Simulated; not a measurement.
**GdMg3 (BiF3 type): zero-pressure volume and bulk modulus with revPBE + D3(BJ)**

The task here is to estimate one member of a computed series from the others.

Method: DFT revPBE + D3(BJ) with U = 6 eV on Gd 4f, scalar-relativistic, plane waves, PAW.

2 further runs of the same task are left out: 1 that didn't finish, 1 set aside as unsound or not needed.

### Starting point

The structure is cubic, space group Fm-3m (No. 225). Conventional cell: a = 7.310 Å, b = 7.310 Å, c = 7.310 Å, α = 90.00°, β = 90.00°, γ = 90.00°. Gd (site symmetry m-3m) is surrounded by 8 Mg at 3.17 Å. Mg (site symmetry m-3m) has 8 Mg at 3.17 Å as nearest neighbours. Around Mg (site symmetry -43m) lie 4 Gd at 3.17 Å and 4 Mg at 3.17 Å.

Structure file:

```cif
data_structure
_symmetry_space_group_name_H-M 'Fm-3m'
_symmetry_Int_Tables_number 225
_cell_length_a 7.3100
_cell_length_b 7.3100
_cell_length_c 7.3100
_cell_angle_alpha 90.000
_cell_angle_beta 90.000
_cell_angle_gamma 90.000
_cell_volume 390.62
loop_
_atom_site_label
_atom_site_type_symbol
_atom_site_symmetry_multiplicity
_atom_site_Wyckoff_symbol
_atom_site_fract_x
_atom_site_fract_y
_atom_site_fract_z
_atom_site_occupancy
Gd1 Gd 4 a 0.00000 0.00000 0.00000 1
Mg1 Mg 4 b 0.50000 0.00000 0.00000 1
Mg2 Mg 8 c 0.25000 0.75000 0.75000 1
```

An earlier run on this cell at PBE+U (U_eff = 6 eV on Gd 4f) gave 0.69 GPa at 24.414 Å³/atom (6×6×6 mesh), no gap, moments in the atoms' spheres Gd 7.17 μB.

Set-up of the first run:

The input, input.yaml:

```yaml
crystal:
  lattice:
    - [0.0, 3.6549990924, 3.6549990924]
    - [3.6549990924, 0.0, 3.6549990924]
    - [3.6549990924, 3.6549990924, 0.0]
  atoms:
    - { symbol: Gd, position: [0.0, 0.0, 0.0], spin: 7.89 }
    - { symbol: Mg, position: [0.5, 0.5, 0.5] }
    - { symbol: Mg, position: [0.25, 0.25, 0.25] }
    - { symbol: Mg, position: [0.75, 0.75, 0.75] }
basis:
  ecutwfc: 420
  ecutrho_ratio: 4
kpoints:
  mp_grid: { grid: [6, 6, 6] }
hamiltonian:
  xc: revpbe
  dispersion: d3bj
  hubbard: { sites: [{ species: Gd, l: f, u_eff: 6.0 }] }
scf:
  occupations: { method: gaussian, width: 0.05 }
  lower_state_search: "off"
output:
  forces: true
  stress: true
  eigenvalues: true
  populations: true
  hubbard: { sites: [{ species: Gd, l: f }] }
magnetization:
  spin_polarized: true
checkpoint:
  read: start.run
  write: ck
  compress: false
  write_wavefunctions: false
  write_every: 100000
```

start.run holds the state of a PBE+U run on this cell.

Command:

```sh
> dft run input.yaml --threads 4 --pin off --max-ram 6144MiB --backend cpu --events-out ev --progress --plain --runs-dir out
```

Among the steps run: At the given cell; Stepping to 24.056 Å³/atom; Stepping to 23.118 Å³/atom; Stepping to 23.077 Å³/atom; Volume × 0.98 of the new zero; Volume × 1.02 of the new zero; Volume × 0.96 of the new zero; Volume × 1.04 of the new zero.

One table of the session follows, with a row left open; its other results are not shown here.

It belongs to the step «Energy and pressure against volume». 

```
volume (Å³/atom)  energy (meV/atom)  pressure (GPa)
          22.154               5.18            1.90
          22.616               1.22            0.89
          23.077               0.00            0.00
          23.539                  ?               ?
          24.000               4.59           -1.57
```

Estimate the missing values for volume (Å³/atom) = 23.539.

Worked estimate for «energy (meV/atom)». A straight line through the neighbours (23.077, 0.00) and (24.000, 4.59) gives 0.00 + (4.59 − 0.00) × (23.539 − 23.077) / (24.000 − 23.077) = 2.30; a parabola fitted to 3 rows on both sides gives 1.12.

The run gave: energy (meV/atom): 1.18; pressure (GPa): -0.81. In «energy (meV/atom)» the line misses by +1.12 and the parabola by -0.06.

To keep in mind: Warnings in the runs' records: filled band counts differ across k points.

Cost: 9 of the runs behind this (inputs of 4 atoms) took 2.2 to 4 s of wall time each (median 3.7 s), on 4 threads of Arm Neoverse V1. Among them: PBE+U single point, 2.3 s. The hosts were shared, and the program was a development build.
